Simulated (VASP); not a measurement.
# Co: magnetic anisotropy, by functional

Co, P-3m1 (no. 164), 2 atoms in the cell.

| Functional | Largest energy difference between the axes (meV per magnetic atom) | Spin moment (muB per cell) | Time (s) |
|---|---|---|---|
| PBE | 0.02 | 3.22 | 1105 |
| LDA | 0.01 | 3.14 | 1123 |

Limits: Only parallel moments were run, and another order may be the real one; the mesh and smearing weren't varied, so small differences aren't settled; the dipole interaction of the moments (shape anisotropy) isn't included.

## Input of the first row

INCAR.step1:
```
SYSTEM = Co
PREC     = Accurate       ! precision mode
ENCUT    = 450            ! plane-wave cutoff, eV
EDIFF    = 1E-8           ! SCF threshold, eV
NELM     = 200            ! most SCF steps
ALGO     = Normal         ! electronic algorithm
ISMEAR   = -5             ! smearing method
SIGMA    = 0.1            ! smearing width, eV
LREAL    = .False.        ! projectors in reciprocal space
LASPH    = .True.         ! aspherical terms in the spheres
LMAXMIX  = 4              ! l up to which the mixer works
LORBIT   = 11             ! projections on sites
LWAVE    = .False.        ! write WAVECAR
LCHARG   = .True.         ! write CHGCAR
GGA      = PE             ! functional
GGA_COMPAT= .False.      
ISYM     = 2            
ISPIN    = 2              ! spin polarisation
MAGMOM   = 2.5 2.5        ! initial moments
NBANDS   = 17             ! bands
```

INCAR.step2, as INCAR.step1 but for:
```
- LCHARG = .True.
- ISPIN = 2
- MAGMOM = 2.5 2.5
- NBANDS = 17
+ LCHARG = .False.
+ LSORBIT = .True.
+ LORBMOM = .True.
+ MAGMOM = 0 0 2.5 0 0 2.5
+ SAXIS = 0 0 1
+ ICHARG = 11
+ NBANDS = 34
```

INCAR.step3, as INCAR.step2 but for:
```
- SAXIS = 0 0 1
+ SAXIS = 0.5 0 0.866
```

INCAR.step4 to INCAR.step5 change the same tag again: SAXIS = 0.866 0 0.5, 1 0 0.

KPOINTS:
```
k-points
0
Gamma
  23 23 12
```

POSCAR:
```
Co
1.0
    2.4873648738      0.0000000000      0.0000000000
   -1.2436824369      2.1541211692      0.0000000000
    0.0000000000      0.0000000000      4.0632895034
Co
2
Direct
    0.3333333333      0.6666666667      0.7401390000
    0.6666666667      0.3333333333      0.2598610000
```

Commands (each step's output is kept before the next begins):
```
cat potpaw_PBE.64/Co/POTCAR > POTCAR
cp INCAR.step1 INCAR
mpirun -np 4 vasp_std > vasp.out
cp INCAR.step2 INCAR
mpirun -np 4 vasp_ncl > vasp.out
cp INCAR.step3 INCAR
mpirun -np 4 vasp_ncl > vasp.out
cp INCAR.step4 INCAR
mpirun -np 4 vasp_ncl > vasp.out
cp INCAR.step5 INCAR
mpirun -np 4 vasp_ncl > vasp.out
```

Changes of the last row against the first:
```
(all steps)
- GGA = PE
+ GGA = CA
+ VOSKOWN = 1
- cat potpaw_PBE.64/Co/POTCAR > POTCAR
+ cat potpaw_LDA.64/Co/POTCAR > POTCAR
```

VASP 6.6.1 took 1105 s on 4 cores (Intel Xeon 6975P-C (Granite Rapids)), a shared host.
